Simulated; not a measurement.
# LaN: a single-point run

The task is a single-point run on LaN. The structure is shown as the input types it.

Program: an electronic-structure code. Level of theory: density functional or hybrid calculation with the settings of its input, plane waves (as first typed). These are calculated values, not measurements.

5 further runs of the same task are left out: 1 for a known fault of the program, 4 that didn't finish.

## Step 1: The structure to begin with

The structure is cubic, space group Fm-3m (No. 225). Conventional cell: a = 5.306 Å, b = 5.306 Å, c = 5.306 Å, α = 90.00°, β = 90.00°, γ = 90.00°. La (site symmetry m-3m) is surrounded by 6 N at 2.65 Å. N (site symmetry m-3m) has 6 La at 2.65 Å as nearest neighbours.

Structure file:

```
La N
1.0
     0.00000    2.65276    2.65276
     2.65276    0.00000    2.65276
     2.65276    2.65276    0.00000
La N
1 1
Cartesian
  0.0000 0.0000 0.0000
  2.6528 2.6528 2.6528
```

## Step 2: Input and run

input.yaml reads:

```yaml
crystal:
  lattice:
    - [0.0, 2.6527572743, 2.6527572743]
    - [2.6527572743, 0.0, 2.6527572743]
    - [2.6527572743, 2.6527572743, 0.0]
  atoms:
    - { symbol: La, position: [0.0, 0.0, 0.0] }
    - { symbol: "N", position: [0.5, 0.5, 0.5] }
kpoints:
  mp_grid: { grid: [1, 1, 1] }
hamiltonian:
  xc: pbesol
scf:
  occupations: { method: fermi_dirac, width: 0.02 }
  n_extra_bands: 4
output:
  forces: true
  stress: true
  eigenvalues: true
```

Started as:

```
$ dft run input.yaml --threads 4 --pin off --max-ram 3686MiB --backend cpu --events-out ev --progress --plain --runs-dir out
```

Q: Will this input give a usable result? If not, why, and what should change?

The run converged and reported no error. It gives a pressure of 28 GPa, which is large; a structure far from rest gives such values too, whatever the setting.

Look at the input: kpoints.mp_grid.grid is [1, 1, 1]. The zone is sampled at a single point, which suits only large cells or molecules.

To check: set kpoints.mp_grid.grid to [6, 6, 6].

Timing: of two timed runs behind this (inputs of 2 atoms), the shorter took 0.52 s of wall time and the longer 0.62 s, on 4 threads (processor not recorded). For example: PBEsol single point, 0.62 s. The program was a development build.
